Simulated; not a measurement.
# Relaxation of TiTe, rocksalt type

Aim: in TiTe, rocksalt type, a borrowed structure type, volume estimated, relax the atoms in a fixed cell, then read levels, charges and fields where it ends.

All numbers below are computed with an electronic-structure code (DFT, r2SCAN, collinear spin, plane waves, PAW).

## (1) The structure

Symmetry: Fm-3m, No. 225, cubic system. The conventional cell has a = 6.034 Å, b = 6.034 Å, c = 6.034 Å, α = 90.00°, β = 90.00°, γ = 90.00°. Ti (site symmetry m-3m) has 6 Te at 3.02 Å as nearest neighbours. Around Te (site symmetry m-3m) lie 6 Ti at 3.02 Å.

Coordinates:

```
Ti Te
1.0
     6.03428    3.01714    3.01714
     3.01714    6.03428    3.01714
     3.01714    3.01714    6.03428
Ti Te
2 2
Direct
  0.00000 0.00000 0.00000
  0.50000 0.50000 0.50000
  0.25000 0.25000 0.25000
  0.75000 0.75000 0.75000
```

It starts from an earlier solution of the starting cell (checkpoint.read).

## (2) Relaxing

Contents of input.yaml:

```yaml
crystal:
  lattice:
    - [6.03428303, 3.01714152, 3.01714152]
    - [3.01714152, 6.03428303, 3.01714152]
    - [3.01714152, 3.01714152, 6.03428303]
  atoms:
    - { symbol: Ti, position: [0.0, 0.0, 0.0], spin: 2.0 }
    - { symbol: Ti, position: [0.5, 0.5, 0.5], spin: -2.0 }
    - { symbol: Te, position: [0.25, 0.25, 0.25] }
    - { symbol: Te, position: [0.75, 0.75, 0.75] }
  symmetry: { detect: false, time_reversal: true }
kpoints:
  mp_grid: { grid: [6, 6, 6], shift: [0, 0, 0] }
magnetization:
  spin_polarized: true
scf:
  occupations: { method: fermi_dirac, width: 0.0212 }
  lower_state_search: "off"
hamiltonian:
  pseudopotentials: { kind: paw }
  xc: r2scan
basis:
  ecutwfc: 500
  fft_grid_basis: typed
relax:
  max_steps: 60
output:
  forces: true
  stress: true
  eigenvalues: true
  bader: true
  populations: true
  elf: true
  write_potential: true
  volumetric_format: npy
  dos:
    e_range: [-12, 8]
    de: 0.05
    projected: { site_lists: { Te: [Te], Ti: [Ti] } }
checkpoint:
  read: saved_state
```

Command:

```sh
> dft run input.yaml --threads 2 --pin off --max-ram 4096MiB --backend cpu --events-out ev --progress --plain --runs-dir out
```

The log of the run, cut to the lines that bear on the results:

```text
Warning: output.stress: scf.convergence.dr2_threshold = 1e-7 eV (the SCF's general default) is looser than the 4e-10 eV advised for a printed stress (1e-10 eV for each atom of the cell: 4). What an SCF threshold leaves in a stress goes as its square root, and in the free energy as the [...]
Warning: RAYON_NUM_THREADS=2 ignored (pool sized by the plan → 2); use --threads N
the start keeps a symmetry that the run doesn't impose, so 4 atoms are moved at random by 1.00e-2 Å, to let the relaxation leave a saddle point. relax.escape_saddle: false keeps them in place
[...]
Pseudopotentials: kind: paw
Pseudopotential: Ti, paw, valence charge 12, recommended cutoff 500 eV (meta_gga), Ti.paw
Pseudopotential: Te, paw, valence charge 16, recommended cutoff 500 eV (meta_gga), Te.paw
Functional definition: r2SCAN
[...]
Crystal: 4 atoms, lattice volume = 109.862 Å³
Basis set: ecut = 500 eV, 2815 PW (Γ), exchange–correlation on 216×216×216 points (64 copies of the dense FFT grid, shifted against one another)
Bands: 36, of which v1, the nominal top of the filled ones, is band 28 counted from 1 (27 counted from 0)
Symmetry: 1 space group operations
k-points: 112 of 216 (time reversal used)
[...]
Starting moments: Σ|m| = 4 μB on 2 of 4 sites; this step starts from the density that it was given
[...]
SCF iter   1: F=-19000.671698 eV  HF=-19000.259740 eV  |F-HF|=4.12e-1  |Δ(HF+E_count)|=         —  Δρ=4.11e-3 (↑4.11e-3 ↓4.11e-3)  dr2=2.33e-3  dr2_τ=4.18e-3  dr2_m=1.18e-2  M=-0.000 μB ∫|m|=4.038 μB  β_m=0.30  ethr=4.33e-6  ⟨swp⟩=2.4  Hψ=52087  notcnv=0
[...]
spin=Collinear: Resta preconditioning applied to the charge; magnetization (m = ρ↑ − ρ↓) channel mixes plain (no charge-response kernel on spin).
[...]
spin-set hold released at iteration 6 (site moments contracting): the magnetisation degrees of freedom join the quasi-Newton model from the next iteration; the mixer history was flushed
[...]
spin=Collinear: Resta preconditioning applied to the charge; magnetization (m = ρ↑ − ρ↓) channel mixes plain (no charge-response kernel on spin).
[...]
relax step   1: F+E_penalty+E_count = -19000.71946711 eV  Δ(F+E_penalty+E_count) = +0.000e0 eV  max|allowed force component| = 4.604e-2 eV/Å  Δτ_max = 0.0000 Å  (8 SCF iters, accepted)
SCF iter   1: F=-19000.718944 eV  HF=-19000.708350 eV  |F-HF|=1.06e-2  |Δ(HF+E_count)|=         —  Δρ=1.64e-3 (↑1.64e-3 ↓1.16e-3)  dr2=1.08e-3  dr2_τ=4.04e-3  dr2_m=1.20e-3  M=0.000 μB ∫|m|=4.061 μB  β_m=0.30  ethr=1.26e-5  ⟨swp⟩=3.0  Hψ=21028  notcnv=0  defer=600
```

## (3) The log goes on

The log, continued, cut to the lines that bear on the results:

```text
[...]
spin=Collinear: Resta preconditioning applied to the charge; magnetization (m = ρ↑ − ρ↓) channel mixes plain (no charge-response kernel on spin).
SCF iter   2: F=-19000.719604 eV  HF=-19000.718175 eV  |F-HF|=1.43e-3  |Δ(HF+E_count)|=   9.83e-3  Δρ=1.17e-3 (↑1.17e-3 ↓8.34e-4)  dr2=4.83e-4  dr2_τ=4.58e-5  dr2_m=6.22e-4  M=0.000 μB ∫|m|=4.061 μB  β_m=0.30  ethr=1.93e-6  ⟨swp⟩=2.0  Hψ=18220  notcnv=0  defer=598  κ⁻¹=1.0e0(r=1)
[...]
relax step   2: F+E_penalty+E_count = -19000.71994432 eV  Δ(F+E_penalty+E_count) = -4.772e-4 eV  max|allowed force component| = 1.177e-2 eV/Å  Δτ_max = 0.0137 Å  (8 SCF iters, dr2 threshold 1.32e-7 eV, accepted)
[...]
relax step   3: F+E_penalty+E_count = -19000.72001967 eV  Δ(F+E_penalty+E_count) = -7.536e-5 eV  max|allowed force component| = 5.246e-4 eV/Å  Δτ_max = 0.0032 Å  (6 SCF iters, accepted)
[...]
spin=Collinear: Resta preconditioning applied to the charge; magnetization (m = ρ↑ − ρ↓) channel mixes plain (no charge-response kernel on spin).
[...]
WARN: the relaxation ended near the 12 symmetry operations of its rattled start. A stable structure does so, and so can a saddle point along a move or strain that wasn't checked. `relax.random_displacement` or `relax.escape_saddle: true` tries the moves, and a distorted `crystal.lattice` a strain
[...]
--- Band table (eV; the first three rows and the last of 224) ---
[...]
--- Relaxed structure (3 steps of the walk, 3 accepted, 0 SCFs on fresh bases) ---
  F+E_penalty+E_count = -19000.72001967 eV   max|allowed force component| = 5.246e-4 eV/Å
  atoms:
    - { symbol: Ti, position: [-0.0005499495886646567, 0.0006152192878444672, 0.000496795123725879] }
    - { symbol: Ti, position: [0.49941102647546687, 0.500590449419826, 0.5005448330315787] }
    - { symbol: Te, position: [0.24940596056468417, 0.25059161512812156, 0.2505666418184789] }
    - { symbol: Te, position: [0.7493997001723186, 0.750598494668805, 0.7505555325463309] }
--- Löwdin populations: 4 sites ---
  site symbol       q [e]    m [muB]
     0     Ti     11.2812     1.9739
     1     Ti     11.2811    -1.9739
     2     Te     16.6208    -0.0000
     3     Te     16.6207     0.0000
  spilling = 0.003503 (of n_electrons = 56.000000)
--- Bader charges: 4 sites ---
  site symbol  charge [e]  shift [e]    m [muB]
     0     Ti      1.2783     0.0031     1.7830
     1     Ti      1.2783     0.0031    -1.7830
     2     Te     -1.2784     0.0031     0.0000
     3     Te     -1.2783     0.0031     0.0000
  estimated error of the sums over rays = 4.1e-4 e
```

Run time: 13 min. Hardware: 2 threads of Arm Neoverse V1, shared host; peak memory 1.9 GiB.

The steps of the relaxation:

```
step  energy from step 1 (eV/cell)  largest force component (eV/Å)
   1                        0.0000                          0.0460
   2                       -0.0005                          0.0118
   3                       -0.0006                          0.0005
```

Step 1 is the start, which the program shook by about 0.01 Å to leave a possible saddle point.

## (4) Density of states

States per cell by energy window, from dos.tsv and pdos.tsv (tetrahedra; eV from the Fermi level):

| from | to | total | up | down | Te p | Ti s | Ti d |
| --- | --- | --- | --- | --- | --- | --- | --- |
| -4.5 | -4.0 | 0.80 | 0.40 | 0.40 | 0.62 | 0.05 | 0.09 |
| -4.0 | -3.5 | 1.58 | 0.79 | 0.79 | 1.27 | 0.05 | 0.22 |
| -3.5 | -3.0 | 3.07 | 1.54 | 1.54 | 2.35 | 0.05 | 0.61 |
| -3.0 | -2.5 | 2.51 | 1.26 | 1.26 | 1.95 | 0.01 | 0.52 |
| -2.5 | -2.0 | 0.67 | 0.34 | 0.34 | 0.52 | 0.00 | 0.14 |
| -2.0 | -1.5 | 0.16 | 0.08 | 0.08 | 0.13 | 0.00 | 0.02 |
| -1.5 | -1.0 | 0.07 | 0.03 | 0.03 | 0.01 | 0.00 | 0.06 |
| -1.0 | -0.5 | 2.06 | 1.03 | 1.03 | 0.14 | 0.03 | 1.84 |
| -0.5 | 0.0 | 1.87 | 0.94 | 0.94 | 0.16 | 0.02 | 1.67 |
| 0.0 | 0.5 | 0.33 | 0.16 | 0.16 | 0.01 | 0.00 | 0.30 |
| 0.5 | 1.0 | 1.91 | 0.95 | 0.95 | 0.07 | 0.03 | 1.75 |
| 1.0 | 1.5 | 3.36 | 1.68 | 1.68 | 0.17 | 0.20 | 2.78 |
| 1.5 | 2.0 | 3.03 | 1.51 | 1.51 | 0.17 | 0.22 | 2.41 |

On the mesh the valence top lies at -0.23 eV and the conduction bottom at 0.19 eV on this scale. The bands computed are complete only to about 2.6 eV above the Fermi level.

## (5) Who holds the electrons, and the spin

Gathered by element (positive charge: electrons given up): Löwdin charges also hold the electrons that the projection spills.

```
element  atoms  Bader charge (e)  Bader volume (Å³)  Löwdin charge (e)  Bader moment, size (μB)
     Ti      2             +1.28               14.9              +0.72                     1.78
     Te      2             -1.28               40.0              -0.62                     0.00
```

The Löwdin projection spills 0.4 % of the electrons and depends on the orbitals chosen; where it disagrees with Bader's partition, neither is an observable.

The main site moments: Ti1 up, Ti2 down.

## (6) Fields in real space

Maps in the plane spanned by b and c at height 0.999 along a (axes of the input's cell), one cell: b runs left to right (22 points from zero), c bottom to top (22 points), 34° apart. Near the nuclei they are pseudo-fields.

Valence density. Ten steps from '0' (0.03 e/Å³) to '9' (10.30 e/Å³), finer at the low end (step k begins (100^(k/10) - 1)/99 of the way up):
```
9995211111100000000137
7897411112111000000013
3577521122222100000001
1235531122332210000000
0112321112333321000000
0111111112234432100000
0111111001233443210000
0112211000123444321000
0122222100012344432100
0112332210001233432210
0012333321000123333210
0011234432100012233211
0001234443210001222221
0000123444321000112211
0000012344432100111111
0000001234432211111111
0000000123333211123211
1000000012233221135542
3100000001122221125775
7310000000111211113799
9731000000001111112589
9973100000000000001379
```

Spin density, at every second point. Values in e/Å³, 11 rows by 11 columns:
```
 0.64  0.83  0.04  0.02  0.00  0.00  0.00  0.00  0.00  0.01  0.08
 0.06  0.04  0.15  0.01  0.01  0.00  0.00  0.00  0.00  0.00  0.01
 0.01  0.02  0.01  0.04  0.01  0.01  0.00  0.00  0.00  0.00  0.00
 0.00  0.00  0.01  0.01  0.01  0.01  0.00 -0.01  0.00  0.00  0.00
 0.00  0.00  0.00  0.01  0.01  0.01  0.00  0.00  0.00  0.00  0.00
 0.00  0.00  0.00  0.00  0.00  0.00  0.01  0.01  0.01  0.00  0.00
 0.00  0.00  0.00  0.00 -0.01  0.00  0.01  0.01  0.01  0.01  0.00
 0.01  0.00  0.00  0.00  0.00  0.00  0.01  0.01  0.04  0.01  0.02
 0.06  0.01  0.00  0.00  0.00  0.00  0.00  0.01  0.01  0.15  0.04
 0.67  0.09  0.01  0.00  0.00  0.00  0.00  0.00  0.02  0.04  0.83
 1.51  0.67  0.06  0.01  0.00  0.00  0.00  0.00  0.01  0.06  0.64
```

Atoms within 0.2 Å of the plane, in fractions of b and c: Ti at (0.00, 0.00).

Along short contacts, where the density is least:

```
contact  length (Å)  minimum at (fraction)  density (e/Å³)   ELF
Ti1–Te3       3.017                   0.42           0.176  0.16
```

## (7) Results

| quantity | value |
| --- | --- |
| moves | 2 |
| energy gained | 0.1 meV/atom |
| largest move | 0.00 Å |
| space group (0.01 Å), before / after | Fm-3m / Fm-3m |
| pressure left in the fixed cell | -4.5 GPa |
| gap (mesh) | 0.42 eV, indirect |
| least direct gap | 0.65 eV |
| Bader charges | Ti +1.28, Te -1.28 e |
| net moment | 0.00 μB per cell |
| largest moment | 1.78 μB on Ti (Bader basin) |

In the fixed cell the atoms end where they began within the cell. The fixed cell still holds a mean pressure of -4.5 GPa, so it would shrink if let free. The levels show a gap of 0.42 eV, with the least direct gap at 0.65 eV; within 0.7 eV of the edges the states project mainly on Ti d (89 %) below and Ti d (92 %) above. Gaps from semilocal functionals tend to lie below the measured ones. By Bader's partition Ti gives up most (+1.28 e) and Te takes most (-1.28 e). The moments, up to 1.78 μB on Ti, are compensated: the net moment is 0.00 μB per cell against 4.06 μB of absolute spin density.

Keep in mind: the program displaced the start to leave a saddle point; one start, so the state may not be the lowest; the SCF threshold is loose for a stress.
